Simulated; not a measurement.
SrHfO3 on the sites of the cubic perovskite structure (relaxed group Pm-3m) was relaxed with 3 functionals, cell and atoms free, the symmetry of the start kept (meshes: PBE 6×6×6, r2SCAN 6×6×6, PBEsol 6×6×6). Note: simulated data, non-magnetic, for a generated structure that need not be the stable one.

The PBE result:
```xyz
5
Lattice="4.1502 0.0000 0.0000 0.0000 4.1502 0.0000 0.0000 0.0000 4.1502" Properties=species:S:1:pos:R:3 pbc="T T T"
Sr    0.0000    0.0000    0.0000
Hf    2.0751    2.0751    2.0751
O     2.0751    0.0000    2.0751
O     2.0751    2.0751    0.0000
O     0.0000    2.0751    2.0751
```

It is cubic, Pm-3m (No. 221); conventional cell a = 4.150 Å, 14.30 Å³ an atom. Around Sr lie 12 O at 2.93 Å; around Hf lie 6 O at 2.08 Å; around O lie 2 Hf at 2.08 Å and 4 Sr at 2.93 Å.

(1) Order the functionals by the relaxed volume, smallest first.
A. PBE
B. r2SCAN
C. PBEsol

(2) How does the cell change with PBEsol?

(3) What lattice does r2SCAN give?

(4) Held at the r2SCAN cell, what mean stress does PBE find, and does its sign point to its own minimum?

Results:

(1) C (13.84 Å³/atom), B (13.97 Å³/atom), A (14.30 Å³/atom).

(2) a = 4.106 Å; the volume differs by -3.2 % from PBE's. Sr is surrounded by 12 O at 2.90 Å; Hf is surrounded by 6 O at 2.05 Å; O is surrounded by 2 Hf at 2.05 Å and 4 Sr at 2.90 Å.

(3) a = 4.118 Å; the volume differs by -2.3 % from PBE's. Sr is surrounded by 12 O at 2.91 Å; Hf is surrounded by 6 O at 2.06 Å; O is surrounded by 2 Hf at 2.06 Å and 4 Sr at 2.91 Å.

(4) Yes. PBE +3.92 GPa, and its relaxed volume is +2.4 % from r2SCAN's. Compression counts positive, so a positive stress asks for a larger cell.

Wall-clock times with 5 atoms in the input: PBE band structure, 2.3 s; PBEsol relaxation, 6.1 s; PBE relaxation, 7.5 s; r2SCAN relaxation, 9.7 s. They ran on 2 threads of AMD EPYC 7R13 (Zen 3). Launch command: `dft run input.yaml --threads 2 --pin off --max-ram 20275MiB --backend cpu --events-out ev --progress --plain --runs-dir out`. This isn't a like-for-like benchmark. The hosts were shared with other jobs. The program was a development build.
